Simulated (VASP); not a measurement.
HoS:

```xyz
2
Lattice="0.0000 3.0058 3.0058 3.0058 0.0000 3.0058 3.0058 3.0058 0.0000" Properties=species:S:1:pos:R:3 pbc="T T T"
Ho    0.0000    0.0000    0.0000
S     1.5029    1.5029    1.5029
```

The cell comes from a database or a generator and needn't be the stable form of this composition.

Base run:

```yaml
Program: VASP 6.6.1
Functional: PBE
Potentials_or_basis: VASP PAW PBE potentials, release 64 (Ho, S)
Cutoff: 520 eV
k_mesh: 6 × 6 × 6
Occupations: gaussian, width 0.05 eV
Spin: collinear spin, ferromagnetic start
Starting_moments: "[4.0, 0.0] μB"
Hubbard_terms: Ho f U = 4 eV
```

Its results: pressure 4.7 GPa; site moments Ho +3.75; S -0.02 μB.

Q: The run is repeated on the same cell with these changes: hubbard terms from Ho f U = 4 eV to Ho f U = 8 eV; fixed moment from none to 0 μB. What comes out?

A: Pressure 7.0 GPa; site moments Ho +1.43; S -0.31 μB.

Caveats: the magnetic or orbital state may not be the lowest; the moment is held away from its start (some runs); the total moment is fixed, so each spin has its own Fermi level (some runs).

Time and hardware: of two timed runs behind this (PBE+U single point; inputs of 2 atoms), the shorter took 68 s of wall time and the longer 1.7 min, on one MPI rank of Intel Xeon Platinum 8559C (Emerald Rapids). Launch command: `mpirun -np 1 vasp_std > vasp.out`. The hosts were shared with other jobs, which can slow a run.
